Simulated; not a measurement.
Several occupations of a hcp lattice at one composition, 8 Cu, 8 Pt. Sites, in fractions of the cell 2.711 -4.695 0.000; 2.711 4.695 0.000; 0.000 0.000 8.674 Å:

| cell | sites |
| --- | --- |
| all | Cu (0.17 0.83 0.38), Pt (0.17 0.33 0.88), Pt (0.67 0.33 0.88) |
| 1 | Cu (0.17 0.33 0.38), Cu (0.17 0.83 0.88), Cu (0.33 0.67 0.12), Cu (0.33 0.67 0.62), Cu (0.67 0.83 0.38), Cu (0.67 0.83 0.88), Cu (0.83 0.67 0.62), Pt (0.33 0.17 0.12), Pt (0.33 0.17 0.62), Pt (0.67 0.33 0.38), Pt (0.83 0.17 0.12), Pt (0.83 0.17 0.62), Pt (0.83 0.67 0.12) |
| 2 | Cu (0.17 0.83 0.88), Cu (0.33 0.17 0.12), Cu (0.33 0.17 0.62), Cu (0.67 0.83 0.88), Cu (0.83 0.17 0.12), Cu (0.83 0.17 0.62), Cu (0.83 0.67 0.62), Pt (0.17 0.33 0.38), Pt (0.33 0.67 0.12), Pt (0.33 0.67 0.62), Pt (0.67 0.33 0.38), Pt (0.67 0.83 0.38), Pt (0.83 0.67 0.12) |
| 3 | Cu (0.17 0.33 0.38), Cu (0.33 0.17 0.12), Cu (0.33 0.67 0.12), Cu (0.67 0.33 0.38), Cu (0.67 0.83 0.38), Cu (0.83 0.17 0.12), Cu (0.83 0.67 0.12), Pt (0.17 0.83 0.88), Pt (0.33 0.17 0.62), Pt (0.33 0.67 0.62), Pt (0.67 0.83 0.88), Pt (0.83 0.17 0.62), Pt (0.83 0.67 0.62) |

Each was relaxed without symmetry on coarser meshes and computed once more. These are results of DFT PBE, scalar-relativistic, plane waves, PAW, not measurements.

Cutoff 420 eV; k points 7×7×4 on the computed 16-atom cell (Γ-centred); Gaussian smearing, width 0.10 eV; no spin polarisation.

Warren–Cowley parameters of the first shell of the sublattice with most elements (negative: unlike neighbours preferred):
| cell | Cu-Pt |
| --- | --- |
| 1 | 0.00 |
| 2 | -0.21 |
| 3 | 0.50 |

Forces of up to 0.10 eV/Å remain on the final mesh.

Q: Which occupation is lowest in energy, and by how much?

A: Cells 2, 1 are lowest, within 8 meV/atom of each other and so too close to rank here.
| cell | E − E(lowest) (meV/atom) | V (Å³/atom) |
| --- | --- | --- |
| 2 | 0.0 | 13.98 |
| 1 | 5.5 | 14.12 |
| 3 | 38.9 | 14.09 |

The final mesh leaves forces up to 0.10 eV/Å and stresses up to 2.1 GPa: the relaxation ran on a coarser mesh, so the cell's shape, its bonds and its energy belong partly to that mesh.

Spin–orbit coupling is left out, which can shift energies with elements as heavy as these.

Cost: 6 runs of about 56 core-minutes in all (earlier runs that led there not counted), on Intel Xeon Processor @ 2.50GHz (Skylake/Cascade Lake) (shared hosts).